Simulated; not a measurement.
Computed with DFT PBE, scalar-relativistic, plane waves, PAW. Cutoff 420 eV, Γ-centred meshes of about 0.25 Å⁻¹ or finer for metals and 0.3 Å⁻¹ for insulators (2π included), Gaussian smearing. No spin polarisation.

A search over trial structures of Sc2BSb3 gave this relaxed cell.

Space group P3m1 (No. 156). a = 3.917 Å, b = 3.917 Å, c = 10.404 Å, α = 90.00°, β = 90.00°, γ = 120.00°
```tsv
atom	site	symmetry	x	y	z
Sc	1b	3m.	0.3333	0.6667	0.8329
Sc	1c	3m.	0.6667	0.3333	0.1742
B	1b	3m.	0.3333	0.6667	0.5711
Sb	1b	3m.	0.3333	0.6667	0.3545
Sb	1c	3m.	0.6667	0.3333	0.6429
Sb	1a	3m.	0.0000	0.0000	0.0043
```

**Question.** Does it survive phonon and random-displacement tests?

**Answer.** As far as tested, yes. The phonons on a 2×2×1 q mesh of the computed 6-atom cell show no imaginary mode. (Phonon run: 12×12×4 k mesh, Gaussian smearing of 0.10 eV.) After random moves of the atoms it relaxes back. The optical modes at Γ run from 66 to 510 cm⁻¹. Sc on its first site is surrounded by 1 B at 2.72 Å and 6 Sb at 2.88–3.00 Å; Sc on its second site has 6 Sb at 2.87–2.94 Å; B has 4 Sb at 2.25–2.38 Å and 1 Sc at 2.72 Å; Sb on its first site has 1 B at 2.25 Å and 3 Sc at 2.94 Å; 2 more sites not described.

These runs have no spin–orbit coupling, which can matter for Sb. Phonons of metals hang on the k mesh and the smearing.

Wall-clock times, where recorded: PBE cell relaxation (6 atoms), 89 s on one thread; PBE phonon run, 7.7 min on 3 threads. They ran on AMD EPYC 9R45 (Zen 5). Launch command of the longer: `dft run input.yaml --threads 3 --pin off --max-ram 7680MiB --backend cpu --events-out ev --progress --plain --runs-dir out`. Each time covers all that its run computed. The hosts were shared, and the program was a development build.
